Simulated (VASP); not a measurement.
Crystal: InBiO4.

```
In Bi O
1.0
     5.18000    0.00000    0.00000
     0.00000    6.18000    0.00000
    -0.11539    0.00000    5.50879
In Bi O
2 2 8
Direct
  0.50000 0.68000 0.25000
  0.50000 0.32000 0.75000
  0.00000 0.82000 0.75000
  0.00000 0.18000 0.25000
  0.26000 0.62000 0.90000
  0.74000 0.62000 0.60000
  0.22000 0.89000 0.42000
  0.78000 0.89000 0.08000
  0.74000 0.38000 0.10000
  0.26000 0.38000 0.40000
  0.78000 0.11000 0.58000
  0.22000 0.11000 0.92000
```

The cell was built by a generator and needn't be a form met in nature.

- Program: VASP 6.6.1
- Task: relaxation of cell and atoms
- Functional: PBE
- Potentials or basis: VASP PAW PBE potentials, release 64 (In_d, Bi_d, O)
- Cutoff: 520 eV
- k mesh: 3 × 3 × 3
- Occupations: gaussian, width 0.15 eV
- Spin: no spin polarisation

At the start: pressure -5.1 GPa; volume 14.70 Å³/atom.

Task: Where does the relaxation end?

Result: Over 12 steps the energy falls by 81.9 meV/atom and the volume is 13.71 Å³/atom (-6.7 %); space group P2/c (No. 13, to 0.05 Å).

The path:
```
step  energy change (eV)  largest force (eV/Å)  pressure (GPa)  volume (Å³)
   1              0.0000                2.3525           -5.14       176.35
   2             -0.6013                2.2929            1.95       164.57
   3             -0.7414                0.9092           -1.42       168.02
   4             -0.8965                0.2818            2.28       163.38
   5             -0.8989                0.2583            1.69       163.91
   6             -0.9348                0.2165           -0.72       166.45
   7             -0.9348                0.2073           -0.67       166.47
   8             -0.9557                0.1446           -0.71       166.07
   9             -0.9651                0.2118           -0.47       165.55
  10             -0.9762                0.1005            0.32       164.47
  11             -0.9766                0.1080            0.41       164.25
  12             -0.9827                0.0550            0.05       164.58
```

Final structure:
```yaml
crystal:
  lattice:
    - [4.98308, 0.00000, -0.01757]
    - [0.00000, 5.98035, 0.00000]
    - [-0.12962, 0.00000, 5.52311]
  atoms:
    - { symbol: In, position: [0.50000, 0.66916, 0.25000] }
    - { symbol: In, position: [0.50000, 0.33084, 0.75000] }
    - { symbol: Bi, position: [0.00000, 0.82832, 0.75000] }
    - { symbol: Bi, position: [0.00000, 0.17168, 0.25000] }
    - { symbol: O, position: [0.26910, 0.60656, 0.91798] }
    - { symbol: O, position: [0.73090, 0.60656, 0.58202] }
    - { symbol: O, position: [0.22696, 0.89754, 0.42863] }
    - { symbol: O, position: [0.77304, 0.89754, 0.07137] }
    - { symbol: O, position: [0.73090, 0.39344, 0.08202] }
    - { symbol: O, position: [0.26910, 0.39344, 0.41798] }
    - { symbol: O, position: [0.77304, 0.10246, 0.57137] }
    - { symbol: O, position: [0.22696, 0.10246, 0.92863] }
```

Caveat: the k mesh is coarse (spacing up to 0.40 Å⁻¹), so the values aren't converged.

Run time: the PBE cell relaxation behind this (12 atoms in its input) took 7.8 min on one MPI rank of Intel Xeon Platinum 8259CL (Skylake/Cascade Lake). Launch command: `mpirun -np 1 vasp_std > vasp.out`. The host was shared, so the time is rough.
